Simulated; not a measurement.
**Zn$_{3}$CdS$_{4}$ (I-42m) at 3 levels of theory**

One geometry, relaxed with PBE; plane waves with PAW potentials, scalar-relativistic. No spin polarisation. Gaps are the least over mesh and band path; pressure is positive in compression.

```
CELL_PARAMETERS angstrom
-2.78417 2.78417 5.54408
2.78417 -2.78417 5.54408
2.78417 2.78417 -5.54408
ATOMIC_POSITIONS crystal
Zn 0.75000 0.25000 0.50000
Zn 0.50000 0.50000 0.00000
Zn 0.25000 0.75000 0.50000
Cd 0.00000 0.00000 0.00000
S 0.86671 0.39593 0.00000
S 0.60407 0.60407 0.47079
S 0.39593 0.86671 0.00000
S 0.13329 0.13329 0.52921
```

```
 level  cutoff (eV)  k mesh  gap (eV)  pressure (GPa)
   PBE          420   8×8×8      1.68             0.0
r2SCAN          500   8×8×8      2.19            -2.0
PBEsol          420   8×8×8      1.55            -3.3
```

It was reached by relaxing an invented guess, and it needn't be the stable form of this composition.

Time and hardware: 4 of the runs behind this (inputs of 8 atoms) took 2.3 to 7.9 min of wall time each, on one thread of Intel Xeon at 2.7 GHz. The hosts were shared, so the times are rough. The program was a development build.
